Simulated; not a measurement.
# Scandium, hcp under LDA: how the cold (Marzari-Vanderbilt) smearing moves the result

A convergence test of the cold (Marzari-Vanderbilt) smearing width. The geometry was relaxed under LDA beforehand and stays fixed; 7 values are run, from 0.01 to 1.0 eV. Wanted are the values from which on the energy stays within 10 and 1 meV/atom, and the pressure within 0.5 GPa, of the narrowest run. Within the series other settings stay, but some runs also write fields, which adds to their time. Spin polarisation is left out.

Program: an electronic-structure code. Level of theory: DFT LDA, plane waves with PAW, scalar-relativistic. These are calculated values, not measurements.

### 1 The starting structure

Symmetry: P6_3/mmc, No. 194, hexagonal system. The conventional cell has a = 3.227 Å, b = 3.227 Å, c = 5.009 Å, α = 90.00°, β = 90.00°, γ = 120.00°. Sc (site symmetry -6m2) has 12 Sc at 3.12 to 3.23 Å as nearest neighbours.

As a file:

```
Sc
1.0
     3.22691    0.00000    0.00000
    -1.61345    2.79458    0.00000
     0.00000    0.00000    5.00943
Sc
2
Direct
  0.33333 0.66667 0.25000
  0.66667 0.33333 0.75000
```

### 2 Width 0.01 eV

The run at 0.01 eV.

input.yaml

```yaml
crystal:
  lattice:
    - [3.2269060027, 0.0, 0.0]
    - [-1.6134530014, 2.794582574, 0.0]
    - [0.0, 0.0, 5.0094253455]
  atoms:
    - { symbol: Sc, position: [0.3333333333, 0.6666666667, 0.25] }
    - { symbol: Sc, position: [0.6666666667, 0.3333333333, 0.75] }
hamiltonian:
  xc: lda
  pseudopotentials:
    kind: paw
    paw:
      Sc: "pseudopotentials/Sc.paw"
basis:
  ecutwfc: 420
  fft_grid_basis: typed
kpoints:
  mp_grid: { grid: [11, 11, 6], shift: [0, 0, 0] }
magnetization:
  spin_polarized: false
scf:
  occupations: { method: cold, width: 0.01 }
  lower_state_search: "off"
output:
  stress: true
```

On the command line:

```
> dft run input.yaml --threads 2 --pin off --max-ram 5120MiB --backend cpu --events-out ev --progress --plain --runs-dir out
```

### 3 Width 0.03 eV

The run at 0.03 eV.

Changes to input.yaml since step 2:

```diff
@@ -22,3 +22,3 @@
 scf:
-  occupations: { method: cold, width: 0.01 }
+  occupations: { method: cold, width: 0.03 }
   lower_state_search: "off"
@@ -26 +26,5 @@
   stress: true
+  write_density: true
+  write_potential: true
+  elf: true
+  volumetric_format: npy
```

### 4 Width 0.1 eV

The run at 0.1 eV.

Changes to input.yaml since step 3:

```diff
@@ -22,3 +22,3 @@
 scf:
-  occupations: { method: cold, width: 0.03 }
+  occupations: { method: cold, width: 0.1 }
   lower_state_search: "off"
@@ -26,5 +26 @@
   stress: true
-  write_density: true
-  write_potential: true
-  elf: true
-  volumetric_format: npy
```

### 5 Width 0.2 eV

The run at 0.2 eV.

Changes to input.yaml since step 4:

```diff
@@ -22,3 +22,3 @@
 scf:
-  occupations: { method: cold, width: 0.1 }
+  occupations: { method: cold, width: 0.2 }
   lower_state_search: "off"
```

### 6 Width 0.3 eV

The run at 0.3 eV.

Changes to input.yaml since step 5:

```diff
@@ -22,3 +22,3 @@
 scf:
-  occupations: { method: cold, width: 0.2 }
+  occupations: { method: cold, width: 0.3 }
   lower_state_search: "off"
```

### 7 Width 0.6 eV

The run at 0.6 eV.

Changes to input.yaml since step 6:

```diff
@@ -22,3 +22,3 @@
 scf:
-  occupations: { method: cold, width: 0.3 }
+  occupations: { method: cold, width: 0.6 }
   lower_state_search: "off"
@@ -26 +26,5 @@
   stress: true
+  write_density: true
+  write_potential: true
+  elf: true
+  volumetric_format: npy
```

### 8 Width 1.0 eV

The run at 1.0 eV.

Changes to input.yaml since step 7:

```diff
@@ -22,3 +22,3 @@
 scf:
-  occupations: { method: cold, width: 0.6 }
+  occupations: { method: cold, width: 1.0 }
   lower_state_search: "off"
@@ -26,5 +26 @@
   stress: true
-  write_density: true
-  write_potential: true
-  elf: true
-  volumetric_format: npy
```

(Steps that only read results are left out.)

**Question.** What will these runs give?

The runs gave:

| quantity | value |
| --- | --- |
| E(σ → 0) stays within 10 meV/atom of 0.01 eV | up to 1.0 eV |
| E(σ → 0) stays within 1 meV/atom | up to 0.1 eV |
| pressure stays within 0.5 GPa | up to 0.6 eV |
| pressure at 0.01 eV | -0.24 GPa |
| energy of a separate run on a finer mesh (18×18×10) | +0.2 meV/atom from 0.01 eV |

What this shows: The far end, 1.0 eV, lies -3.0 meV/atom and +1.1 GPa from the yardstick. The free energy F moves by -47.8 meV/atom over the range, and the estimate for σ → 0 by -3.0. This scheme cancels the term in the square of the width, so F moves little up to 0.2 eV. The mesh (11×11×6) is fixed, so the narrowest widths carry a k-point error of their own. A run on a finer mesh agrees with the yardstick to 1 meV/atom. The cell taken over is 10 % smaller than the measured one (25.00 Å³/atom, COD), which weighs on all values here.

Cost: 8 timed runs behind this (inputs of 2 atoms) took 0.79 to 2.6 s of wall time each (median 0.83 s), on 2 threads of Arm Neoverse V2. The hosts were shared with other jobs. The program was a development build.
